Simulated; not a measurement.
# Ti started on a Si site next to Ti started on a Si site in α-quartz SiO2, 72 atoms, charge 0

All numbers come from an electronic-structure code (PAW, plane waves, no spin–orbit coupling) at the single k point (¼, ¼, ¼) without its symmetry partners. The atoms were relaxed with PBEsol in a fixed cell; other functionals are single points on those atoms unless said otherwise. The valence top and gap of the host come from its small cell on a dense mesh, with the band extrema sought between the mesh points, lined up by the mean potential, PBEsol gap 5.72 eV, HSE06 gap 7.67 eV, r²SCAN gap 6.49 eV.

Cell: a = 9.902 Å, b = 9.902 Å, c = 10.886 Å, α = 90.00°, β = 90.00°, γ = 120.00°.

Nearest atoms after relaxation, from the placed atom (for vacancies from the middle of the vacant sites): O at 1.79 Å, O at 1.79 Å, O at 1.79 Å, O at 1.80 Å, Si at 3.17 Å, Si at 3.17 Å, Si at 3.20 Å, Ti at 3.26 Å.

Chemical potentials μ are those of reference phases of the elements at zero temperature by the same functional (the usual solids, diamond for C, grey Sn, and the molecules H2, N2, O2, F2, Cl2, Br2 and S8).

```
functional  E(defect) − E(host) − Σ nμ + q·E_VBM (eV)  monopole (eV)  alignment (eV)  formation energy at E_F = VBM (eV)  moment (μB)            wall time, shared host
    PBEsol                                      -0.43           0.00            0.00                               -0.43  0 (no spin)  11 s on NVIDIA H100 (relaxation)
```

Estimate the formation energy and moment that HSE06 gives on these atoms.

-0.67 eV at E_F = VBM, moment 0 (no spin). r²SCAN gives -0.57 eV.

HSE06 one-electron levels near the gap (the ten most localised at most), from the host's valence top:

```tsv
level (eV)	spin	filling	atoms sharing it	element of the atom with most weight
-0.20	both	2.00	32.5	spread
-0.15	both	2.00	31.7	spread
0.06	both	2.00	29.1	spread
6.41	both	0.00	3.3	Ti
6.58	both	0.00	3.3	Ti
6.74	both	0.00	3.5	Ti
7.22	both	0.00	3.6	Ti
7.50	both	0.00	3.8	Ti
7.58	both	0.00	3.9	Ti
7.83	both	0.00	4.1	Ti
```

r²SCAN one-electron levels near the gap (the ten most localised at most), from the host's valence top:

| level (eV) | spin | filling | atoms sharing it | element of the atom with most weight |
| --- | --- | --- | --- | --- |
| -0.19 | both | 2.00 | 31.3 | spread |
| -0.15 | both | 2.00 | 31.7 | spread |
| -0.04 | both | 2.00 | 35.3 | spread |
| 5.03 | both | 0.00 | 3.2 | Ti |
| 5.19 | both | 0.00 | 3.2 | Ti |
| 5.35 | both | 0.00 | 3.5 | Ti |
| 5.79 | both | 0.00 | 3.5 | Ti |
| 6.15 | both | 0.00 | 3.7 | Ti |
| 6.22 | both | 0.00 | 3.7 | Ti |
| 6.49 | both | 0.00 | 4.0 | Ti |

All elements are taken at their own reference at once; growth conditions shift these energies, within the limits that competing phases set.

The runs had no spin; a d shell or close levels can favour a state with a moment.

One k point and a cell of this size can leave errors of several tenths of an eV in such numbers.
